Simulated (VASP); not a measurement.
# BN: layer in an electric field

BN, sheet, 4 atoms in the cell. PBEsol; PAW potentials N, B (PBE set).

Vacuum (Å): 24; k-point spacing in the plane (1/Å): 0.16; In-plane mesh in multiples of three: yes; Starting cell: layer relaxed first with the same functional; Layers: 2; Field step (eV/Å): 0.05.

## Input

INCAR.step1:
```
SYSTEM = BN
PREC = Accurate
ENCUT = 725
EDIFF = 1E-8
ISMEAR = 0
SIGMA = 0.02
LREAL = .FALSE.
LASPH = .TRUE.
ALGO = Normal
NELM = 150
LWAVE = .FALSE.
LCHARG = .FALSE.
GGA = PS
KPAR = 4
LDIPOL = .TRUE.
IDIPOL = 3
DIPOL = 0.5 0.5 0.5
AMIN = 0.01
EFIELD = -0.05
```

INCAR.step2, as INCAR.step1 but for:
```
- EFIELD = -0.05
```

INCAR.step3 changes the same tag again: EFIELD = 0.05.

KPOINTS:
```
Automatic mesh
0
Gamma
  21 21 1
  0 0 0
```

POSCAR:
```
BN
1.0
    2.5050055623      0.0000000000      0.0000000000
   -1.2525027812      2.1693984537      0.0000000000
    0.0000000000      0.0000000000     27.2999999990
N B
2 2
Direct
    0.0000000000      0.0000000000      0.4395604396
    0.3333333333      0.6666666667      0.5604395604
    0.3333333334      0.6666666666      0.4395604396
    0.6666666667      1.3333333333      0.5604395604
```

Commands (each step's output is kept before the next begins):
```
cat potpaw_PBE.64/N/POTCAR potpaw_PBE.64/B/POTCAR > POTCAR
cp INCAR.step1 INCAR
mpirun -np 4 vasp_std > vasp.out
rm WAVECAR CHG
cp INCAR.step2 INCAR
mpirun -np 4 vasp_std > vasp.out
rm WAVECAR CHG
cp INCAR.step3 INCAR
mpirun -np 4 vasp_std > vasp.out
```

## Result

- Polarisability along the normal (Å³ per cell): 1.80
- 4 pi alpha over area (Å): 4.17

Field series:

| EFIELD (eV/Å) | dipole along z (e Å, as printed) | gap on the mesh (eV) |
|---|---|---|
| -0.050 | -0.0099 | 4.446 |
| 0.000 | -0.0036 | 4.410 |
| 0.050 | 0.0027 | 4.371 |

Limits: The ions are held, so this is the electronic part of the response; the two layers are stacked at a typed spacing and shift, which needn't be a natural stacking, and only the single layer was relaxed.

VASP 6.6.1 took 159 s on 4 cores (Intel Xeon 6975P-C (Granite Rapids)), a shared host.
